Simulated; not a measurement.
# GaAs (P-6m2): notebook, part 2 of 2

The steps go on from the part before.

**3. Relaxation of cell and atoms, HSE03**

input

```
crystal:
  lattice:
    - [3.60640121, 0.0, 0.0]
    - [-1.8032006, 3.12323506, 0.0]
    - [0.0, 0.0, 3.57319416]
  atoms:
    - { symbol: Ga, position: [0.33333333, 0.66666667, 0.5] }
    - { symbol: As, position: [0.0, 0.0, 0.0] }
hamiltonian:
  xc: { exchange: pbe, correlation: pbe, exx: { coeff: 0.25, omega: 0.3 } }
  pseudopotentials: { kind: paw }
kpoints:
  mp_grid: { grid: [5, 5, 4] }
scf:
  occupations: { method: fermi_dirac, width: 0.05 }
output:
  forces: true
  stress: true
  eigenvalues: true
relax:
  f_tol: 0.01
  max_steps: 40
  cell: { stress_tol: 0.05 }
```

Potentials or basis: built-in PAW.

Standard output:

```text
GPUs: using 1 of 1 available (devices: 1).
Engine: dft, x86_64-unknown-linux-gnu
Pseudopotentials: kind: paw
Pseudopotential: Ga, paw, valence charge 13, recommended cutoff 420 eV (normal), Ga.paw
Pseudopotential: As, paw, valence charge 15, recommended cutoff 420 eV (normal), As.paw
Functional definition: unnamed
  parameter a_1 = 0.25
  parameter omega_1 = 0.3/angstrom
  exchange = pbe_x + (-a_1)*pbe_x_sr(omega_1) + a_1*exact_x_sr(omega_1)
  correlation = pbe_c
device memory: the entry about to start is reckoned to put 0.5 GiB on a device that reports 33.5 GiB free (of which the cap on the GPU budget leaves the run 18.0 GiB)
GPU FFT provider: cuFFT
GPU libraries: cuBLAS 13.8.2, cuFFT 12.4.0, cuSOLVER 12.3.4
Crystal: 2 atoms, lattice volume = 40.247 Å³
Basis set: ecut = 420 eV, 767 PW (Γ), exchange–correlation on 50×50×48 points (8 copies of the dense FFT grid, shifted against one another)
Bands: 18, of which v1, the nominal top of the filled ones, is band 14 counted from 1 (13 counted from 0)
Symmetry: 12 space group operations
Space group: P-6m2 (ITA 187), of the structure as read, at distance tolerance 3.4e-5 Å
k-points: 15 of 100 (time reversal used)
Non-local potential: Ga, projectors of the file, l = 0: 2, l = 1: 2, l = 2: 3, l = 3: 1
Non-local potential: As, projectors of the file, l = 0: 2, l = 1: 2, l = 2: 3, l = 3: 1
PAW form: soft (Blöchl's): semilocal exchange-correlation on the pseudo side does not see the compensation charge
PAW frozen core: Ga, regenerated for the run's functional, and the local potential with it (the file was generated under x = pbe(κ = 0.804, μ = 0.2195149727645171), c = pbe(β = 0.06672455060314922))
PAW frozen core: As, regenerated for the run's functional, and the local potential with it (the file was generated under x = pbe(κ = 0.804, μ = 0.2195149727645171), c = pbe(β = 0.06672455060314922))
PAW one-centre angular grid: Ga, 590 points (default); XC on 64 Gauss nodes
PAW one-centre angular grid: As, 590 points (default); XC on 64 Gauss nodes
Initial density: superposition of atomic densities (neutral atoms: chi_scale 0, normalization atom), corrected by the library's trained network
Initial wavefunctions: pseudopotential atomic-orbital guess
GPU buffer pool allocated for 15000 grid points (all kernels)
GPU transforms: local potential and band sums: pruned to the plane-wave sphere, on 25×25×24
Functional: x = pbe(κ = 0.804, μ = 0.2195149727645171), c = pbe(β = 0.06672455060314922), warm-up for x = pbe(κ = 0.804, μ = 0.2195149727645171) + 0.25 (exact − pbe) at short range (hse, ω = 0.3 Å⁻¹), c = pbe(β = 0.06672455060314922)
SCF iter   1: F=—  HF=-8638.817169 eV  |F-HF|=—  |Δ(HF+E_count)|=         —  Δρ=3.68e-3  dr2=1.02e-2  ethr=1.77e-3  ⟨swp⟩=6.0  Hψ=1019  notcnv=0
preconditioner: auto → none  [metal: Δε(μ)=0.046 eV  Ē_g=14.961 eV  σ=0.050 eV  W_gap=0.22  n_scr=8 (ndim 8)  ℏωp=24.8 eV  f_vac=0.000  D(μ)=2.27/eV (n_scr^D=20)  sad-step TF]
SCF iter   2: F=—  HF=-8638.815979 eV  |F-HF|=—  |Δ(HF+E_count)|=   1.19e-3  Δρ=2.54e-3  dr2=5.34e-3  ethr=3.64e-5  ⟨swp⟩=2.3  Hψ=496  notcnv=0
iter 3 solved again at ethr=1.28e-6 eV; its pass at ethr=1.91e-5 eV (dr2=3.58e-4 eV) is discarded
SCF iter   3: F=—  HF=-8638.815019 eV  |F-HF|=—  |Δ(HF+E_count)|=   9.61e-4  Δρ=7.95e-4  dr2=3.76e-4  ethr=1.28e-6  ⟨swp⟩=3.0  Hψ=1229  notcnv=0
SCF iter   4: F=—  HF=-8638.814752 eV  |F-HF|=—  |Δ(HF+E_count)|=   2.67e-4  Δρ=3.42e-4  dr2=4.47e-5  ethr=1.28e-6  ⟨swp⟩=4.0  Hψ=777  notcnv=0
SCF iter   5: F=—  HF=-8638.814753 eV  |F-HF|=—  |Δ(HF+E_count)|=   1.17e-6  Δρ=1.24e-4  dr2=3.95e-6  ethr=1.60e-7  ⟨swp⟩=3.1  Hψ=534  notcnv=0
SCF iter   6: F=—  HF=-8638.814756 eV  |F-HF|=—  |Δ(HF+E_count)|=   2.34e-6  Δρ=3.30e-5  dr2=3.23e-7  ethr=1.41e-8  ⟨swp⟩=3.7  Hψ=596  notcnv=0
SCF iter   7: F=—  HF=-8638.814756 eV  |F-HF|=—  |Δ(HF+E_count)|=   8.44e-8  Δρ=7.14e-6  dr2=1.39e-8  ethr=1.15e-9  ⟨swp⟩=4.0  Hψ=683  notcnv=0
SCF iter   8: F=—  HF=-8638.814756 eV  |F-HF|=—  |Δ(HF+E_count)|=   2.36e-9  Δρ=2.19e-6  dr2=1.67e-9  ethr=4.96e-11  ⟨swp⟩=4.0  Hψ=733  notcnv=0
SCF iter   9: F=—  HF=-8638.814756 eV  |F-HF|=—  |Δ(HF+E_count)|=  3.37e-10  Δρ=2.54e-7  dr2=1.60e-11  ethr=5.97e-12  ⟨swp⟩=3.0  Hψ=688  notcnv=0
SCF iter  10: F=-8638.814756 eV  HF=-8638.814756 eV  |F-HF|=3.64e-12  |Δ(HF+E_count)|=  6.91e-11  Δρ=1.45e-7  dr2=4.69e-12  ethr=1.00e-12  ⟨swp⟩=3.0  Hψ=560  notcnv=0
[... 506 lines left out ...]
Frozen-core exchange: fock
SCF iter   1: F=—  HF=-8640.630596 eV  |F-HF|=—  |Δ(HF+E_count)|=         —  Δρ=1.14e-7  dr2=2.23e-12  ethr=1.17e-12  ⟨swp⟩=11.9  Hψ=913  notcnv=0
preconditioner: auto → none  [insulator: Δε(μ)=0.127 eV  Ē_g=17.252 eV  σ=0.050 eV  W_gap=0.56  n_scr=8 (ndim 8)  ℏωp=24.6 eV  f_vac=0.027  D(μ)=0.98/eV (n_scr^D=8)]
SCF iter   2: F=-8640.630596 eV  HF=-8640.630596 eV  |F-HF|=0.00e0  |Δ(HF+E_count)|=  1.82e-12  Δρ=3.57e-8  dr2=2.32e-13  ethr=1.00e-12  ⟨swp⟩=2.0  Hψ=483  notcnv=0
SCF 33 converged in 2 iterations: F = -8640.630596 eV  dr2 = 2.32e-13
  Residual-converged pass: ⟨swp⟩=4.0  Hψ=825  notcnv=0  max |occ|·‖R‖ = 8.7e-9 eV (tolerance 1.0e-8 eV)  dr2=1.60e-13  dr2_onsite=3.41e-13  max |Δocc| = 6.5e-14
hybrid outer 2: dexx = +6.537e-13 eV, tail = 1.27e-12 eV, Δε = 6.71e-6 eV (about 1.01e-6 eV left of the loop's levels)
relax step  10: F+E_penalty+E_count = -8640.63059578 eV  Δ(F+E_penalty+E_count) = -1.965e-5 eV  max|allowed force component| = 9.252e-18 eV/Å  Δτ_max = 0.0000 Å  P = -0.002 GPa  Ω = 41.148 Å³  stress off target by 7.53e-3 GPa  SCF on the basis re-selected at this cell (its energy is not comparable with the rows above)  (7 SCF iters)
basis re-selected at this cell: Δ(F+E_penalty+E_count) = -1.965e-5 eV, ΔP = -0.000 GPa vs the last step (what re-selecting the basis moved, of the pressure what is left beyond the Pulay correction that the steps carried, after the strain that the cell walked since its last selection, with what the two solves' SCF thresholds leave and, on support functions, any second-order correction that the steps lacked; it is no measure of the basis error at this ecutwfc). This SCF's stress stands 7.53e-3 GPa from its target on what of the cell is left free (relax.cell.stress_tol is 5.00e-2 GPa) and its largest allowed force component is 9.25e-18 eV/Å (relax.f_tol is 1.00e-2 eV/Å): within both
hybrid SCF converged: 2 outer / 7 inner (+0 warm-up), last move |dexx| = 6.54e-13 eV, tail = 1.27e-12 eV
Stability not checked: this state was not tested for a lower state beside it, because the functional holds exact exchange (a hybrid, or Hartree-Fock), whose exchange loop this test does not read (fock_operator; see scf.lower_state_search)
Free energy (F): -8640.630596 eV
Frozen-core exchange: fock
Harris-Foulkes:  -8640.630596 eV  (|F-HF|=0.00e0)
Internal energy: -8640.622683 eV  (E = F + TS)
E sigma→0 (E₀):  -8640.626639 eV
Entropy (-TS):   -0.007913 eV (-3.956 meV/atom)
Fermi energy:    10.048255 eV
--- Per-component energies (eV) ---
  E_band       = -346.584604
  E_kinetic    = 215.564858
  E_local      = -3575.392340  (includes V_loc(G=0)·N_el)
  E_nonlocal   = -246.590846
  E_hartree    = 1824.391605
  E_xc         = -121.757706
  E_vxc        = -111.759046  (∫ρ·V_xc dr)
  E_exx        = -103.927090  (= α·E_x^exact, valence–valence)
  E_paw        = -3745.968591  (= ΣΔE_a)
  E_vpaw       = -69.336119  (= ΣTr[D̂ρ^β])
  E_aug_tail   = -0.000128  (compensation charges beyond the density's cutoff)
  E_ewald      = -2886.272704
  E_core_change = -0.669740  (= ΣΔE_core)
  E_smearing   = -0.007913  (= −TS)
  E_closure    = -0.000000  (closes the sum)
  Σ components = -8640.630596   (vs F -8640.630596, Δ=-1.82e-12)
--- Forces (eV/Å), atoms counted from 1 ---
  atom   1  Ga    -0.00000000     0.00000000     0.00000000
  atom   2  As     0.00000000     0.00000000     0.00000000
  max |Σ_I F_I| component: 1.97e-17 eV/Å
--- Stress (GPa, compression-positive) ---
       -0.006222      -0.000000       0.000000
       -0.000000      -0.006222       0.000000
        0.000000       0.000000       0.007531
  P = ⅓ Tr σ = -0.0016 GPa (-0.016 kbar)
--- Band table (eV; the first three rows and the last of 15) ---
  k-point 0: bands = ["-29.5743", "-29.5411", "-29.5411", "-29.4967", "-29.4967", "-8.1797", "-8.0907", "-8.0907", "-8.0456", "-8.0456", "-5.0259", "7.7733", "7.8861", "7.8861", "11.6779", "13.2677", "13.2677", "16.7402"]
  k-point 1: bands = ["-29.5592", "-29.5459", "-29.5459", "-29.4963", "-29.4963", "-8.0917", "-8.0917", "-8.0904", "-8.0771", "-8.0771", "-3.9936", "5.3153", "8.8689", "8.8689", "9.7871", "14.0913", "14.0913", "17.3962"]
  k-point 2: bands = ["-29.5507", "-29.5507", "-29.5441", "-29.4958", "-29.4958", "-8.1315", "-8.1315", "-8.0689", "-8.0689", "-8.0037", "-1.9436", "1.3358", "10.5010", "10.5010", "12.2376", "12.9950", "14.3997", "14.3997"]
  k-point 14: bands = ["-29.5513", "-29.5510", "-29.5434", "-29.4953", "-29.4945", "-8.1901", "-8.1490", "-8.0760", "-8.0523", "-7.9792", "-0.4305", "3.9435", "5.1372", "6.0754", "8.2735", "10.5574", "15.6924", "17.5337"]
--- Relaxed structure (8 steps of the walk, 8 accepted, 2 SCFs on fresh bases) ---
  F+E_penalty+E_count = -8640.63059578 eV   max|allowed force component| = 9.252e-18 eV/Å   (the final SCF, on the basis selected at the relaxed cell)
  cell:  # Å, volume = 41.1475 Å³
    - [3.9535828012516827, -3.1646535879170177e-9, 0.0]
    - [-1.976791397885171, 3.423903143431527, 0.0]
    - [0.0, 0.0, 3.039706301526464]
  atoms:
    - { symbol: Ga, position: [0.33333333333333337, 0.6666666666666667, 0.5] }
    - { symbol: As, position: [-1.8503717008154225e-17, 1.850371700815423e-17, 0.0] }
```

Run time: 1.8 min. Hardware: 1 × NVIDIA H100 80GB HBM3 with 2 threads of AMD EPYC 7R13 (Zen 3), shared host; peak memory 2 GiB.

Results:

| Item | Value |
| --- | --- |
| Free energy | -8640.6306 eV |
| Relaxed volume | 20.57 Å³/atom |
| Relaxed cell | a = 3.954 Å, b = 3.954 Å, c = 3.040 Å, α = 90.00°, β = 90.00°, γ = 120.00° |
| Space group after relaxing (to 0.05 Å) | P-6m2 (No. 187) |
| Energy gained by relaxing | 174.8 meV/atom |
| Ionic steps | 10 |
| Pressure after relaxing | 0.0 GPa |
| Band gap on the k mesh | none (metal or under the smearing width) |

Step by step:
| step | energy change (eV) | largest force (eV/Å) | volume (Å³) |
| --- | --- | --- | --- |
| 1 | 0.0000 | 0.0000 | 40.25 |
| 2 | -0.0899 | 0.0000 | 39.07 |
| 3 | -0.1899 | 0.0000 | 39.51 |
| 4 | -0.3256 | 0.0000 | 39.33 |
| 5 | -0.3342 | 0.0000 | 40.71 |
| 6 | -0.3480 | 0.0000 | 41.25 |
| 7 | -0.3484 | 0.0000 | 41.10 |
| 8 | -0.3496 | 0.0000 | 41.10 |
| 9 | -0.3496 | 0.0000 | 41.15 |
| 10 | -0.3497 | 0.0000 | 41.15 |

Final structure:
```cif
data_structure
_symmetry_space_group_name_H-M 'P 1'
_symmetry_Int_Tables_number 1
_cell_length_a 3.9536
_cell_length_b 3.9536
_cell_length_c 3.0397
_cell_angle_alpha 90.000
_cell_angle_beta 90.000
_cell_angle_gamma 120.000
_cell_volume 41.15
loop_
_atom_site_label
_atom_site_type_symbol
_atom_site_fract_x
_atom_site_fract_y
_atom_site_fract_z
_atom_site_occupancy
Ga1 Ga 0.33333 0.66667 0.50000 1
As1 As 0.00000 0.00000 0.00000 1
```

Caveat: the k mesh is coarse (spacing up to 0.44 Å⁻¹), so the values aren't converged, least of all with exact exchange; the plane-wave basis is chosen anew once the cell has moved, so the energies of steps on either side of that aren't comparable; the PAW data sets come from PBE, with cores solved anew for the run's functional, which leaves a small shift of forces and pressure.

**4. Relaxation of cell and atoms, HSEsol**

input, as its differences from that of step 3:

```diff
@@ -9,3 +9,6 @@
 hamiltonian:
-  xc: { exchange: pbe, correlation: pbe, exx: { coeff: 0.25, omega: 0.3 } }
+  xc:
+    exchange: hjs_pbesol
+    correlation: pbesol
+    exx: { coeff: 0.25, omega: 0.207 }
   pseudopotentials: { kind: paw }
@@ -19,2 +22,6 @@
   eigenvalues: true
+  write_density: true
+  write_potential: true
+  elf: true
+  volumetric_format: npy
 relax:
```

Run time: 2 min. Hardware: 1 × NVIDIA H100 80GB HBM3 with 2 threads of AMD EPYC 7R13 (Zen 3), shared host; peak memory 1.9 GiB.

Results (log left out):

```
Free energy                            : -8581.2785 eV
Relaxed volume                         : 19.86 Å³/atom
Relaxed cell                           : a = 3.903 Å, b = 3.903 Å, c = 3.012 Å, α = 90.00°, β = 90.00°, γ = 120.00°
Space group after relaxing (to 0.05 Å) : P-6m2 (No. 187)
Energy gained by relaxing              : 186.3 meV/atom
Ionic steps                            : 12
Pressure after relaxing                : 0.0 GPa
Band gap on the k mesh                 : none (metal or under the smearing width)
```

The path:
```csv
step,energy change (eV),largest force (eV/Å),volume (Å³)
1,0.0000,0.0000,40.25
2,-0.0937,0.0000,37.61
3,-0.1877,0.0000,36.84
4,-0.2868,0.0000,36.25
5,-0.3449,0.0000,37.79
6,-0.3700,0.0000,39.44
7,-0.3722,0.0000,39.84
8,-0.3723,0.0000,39.68
9,-0.3723,0.0000,39.71
10,-0.3726,0.0000,39.71
11,-0.3726,0.0000,39.73
12,-0.3726,0.0000,39.73
```

Final structure:
```
Ga As
1.0
     3.90285    0.00000    0.00000
    -1.95143    3.37997    0.00000
     0.00000    0.00000    3.01152
Ga As
1 1
Direct
  0.33333 0.66667 0.50000
  0.00000 0.00000 0.00000
```

Levels at points of the mesh, in eV from the Fermi level:
```
            k point  band 10  band 11  band 12  band 13  band 14  band 15  band 16  band 17  band 18
 (0.00, 0.00, 0.00)   -18.33   -15.61    -2.31    -2.31    -2.15     1.66     3.29     3.29     6.77
(0.00, 0.00, -0.50)   -18.29   -12.39    -9.21     0.49     0.49     2.36     3.18     4.47     4.47
```

Caveat: the k mesh is coarse (spacing up to 0.44 Å⁻¹), so the values aren't converged, least of all with exact exchange; the plane-wave basis is chosen anew once the cell has moved, so the energies of steps on either side of that aren't comparable; the PAW data sets come from PBE, with cores solved anew for the run's functional, which leaves a small shift of forces and pressure.

**5. Single point, r2SCAN0**

input

```
crystal:
  lattice:
    - [3.60640121, 0.0, 0.0]
    - [-1.8032006, 3.12323506, 0.0]
    - [0.0, 0.0, 3.57319416]
  atoms:
    - { symbol: Ga, position: [0.33333333, 0.66666667, 0.5] }
    - { symbol: As, position: [0.0, 0.0, 0.0] }
hamiltonian:
  xc: r2scan0
  pseudopotentials: { kind: paw }
kpoints:
  mp_grid: { grid: [5, 5, 4] }
scf:
  occupations: { method: fermi_dirac, width: 0.05 }
output:
  forces: true
  stress: true
  eigenvalues: true
```

It took 21 s on 1 × NVIDIA H100 80GB HBM3 with 2 threads of AMD EPYC 7R13 (Zen 3), shared host; peak memory 2 GiB.

Results (log left out):

| Quantity | Value |
| --- | --- |
| Free energy | -8652.2379 eV |
| Pressure | -3.7 GPa |
| Band gap on the k mesh | none (metal or under the smearing width) |

Stress tensor (GPa, compression positive):
```
-2.65  0.00  0.00
 0.00 -2.65  0.00
 0.00  0.00 -5.86
```

Levels at points of the mesh, in eV from the Fermi level:
| k point | band 10 | band 11 | band 12 | band 13 | band 14 | band 15 | band 16 | band 17 | band 18 |
| --- | --- | --- | --- | --- | --- | --- | --- | --- | --- |
| (0.00, 0.00, 0.00) | -18.60 | -15.50 | -2.54 | -1.34 | 0.63 | 0.63 | 6.26 | 6.26 | 6.35 |
| (0.00, 0.00, -0.50) | -18.58 | -13.58 | -10.07 | 2.16 | 2.16 | 5.77 | 6.40 | 6.81 | 6.81 |

Caveat: the k mesh is coarse (spacing up to 0.44 Å⁻¹), so the values aren't converged, least of all with exact exchange; the PAW data sets come from PBE, with cores solved anew for the run's functional, which leaves a small shift of forces and pressure; the thresholds are loose for stress.

**6. Single point, r2SCANh**

input, as its differences from that of step 5:

```diff
@@ -9,3 +9,3 @@
 hamiltonian:
-  xc: r2scan0
+  xc: r2scanh
   pseudopotentials: { kind: paw }
```

Potentials or basis: built-in PAW.

Run time: 37 s. Hardware: 1 × NVIDIA H100 80GB HBM3 with 2 threads of AMD EPYC 7R13 (Zen 3), shared host; peak memory 2 GiB.

Results (log left out):

| Property | Result |
| --- | --- |
| Free energy | -8653.5323 eV |
| Pressure | -2.9 GPa |
| Band gap on the k mesh | none (metal or under the smearing width) |

Stress tensor (GPa, compression positive):
```
-1.43  0.00  0.00
 0.00 -1.43  0.00
 0.00  0.00 -5.73
```

Levels at points of the mesh, in eV from the Fermi level:
```tsv
k point	band 11	band 12	band 13	band 14	band 15	band 16	band 17	band 18
(0.00, 0.00, 0.00)	-14.46	-2.16	-1.35	0.42	0.42	5.70	5.70	5.93
(0.00, 0.00, -0.50)	-12.65	-9.29	1.79	1.79	5.29	5.72	6.15	6.15
```

Caveat: the k mesh is coarse (spacing up to 0.44 Å⁻¹), so the values aren't converged, least of all with exact exchange; the PAW data sets come from PBE, with cores solved anew for the run's functional, which leaves a small shift of forces and pressure; the thresholds are loose for stress.

**7. The runs side by side**

```tsv
task	level	spin	cell	k mesh	cutoff (eV)	gap on the mesh (eV)	pressure (GPa)	relaxed volume (Å³/atom)
single point	HSE06	SOC, no magnetisation	as given	4 × 4 × 4	420	none	-2.1	-
relaxation of cell and atoms	HSE03	off	relaxed	5 × 5 × 4	420	none	0.0	20.57
relaxation of cell and atoms	HSEsol	off	relaxed	5 × 5 × 4	420	none	0.0	19.86
single point	r2SCAN0	off	as given	5 × 5 × 4	500	none	-3.7	-
single point	r2SCANh	off	as given	5 × 5 × 4	500	none	-2.9	-
```

Alike in all rows: potentials or basis built-in PAW; smearing fermi-dirac 0.05 eV; the mesh is coarse, so values aren't converged.

Caveats: all runs use coarse meshes; the PAW data sets come from PBE, with cores solved anew for the run's functional, which leaves a small shift of forces and pressure; the thresholds are loose for stress (some runs); the plane-wave basis is chosen anew once the cell has moved, so the energies of steps on either side of that aren't comparable (some runs).

Absolute energies hang on the potentials; compare differences alone.
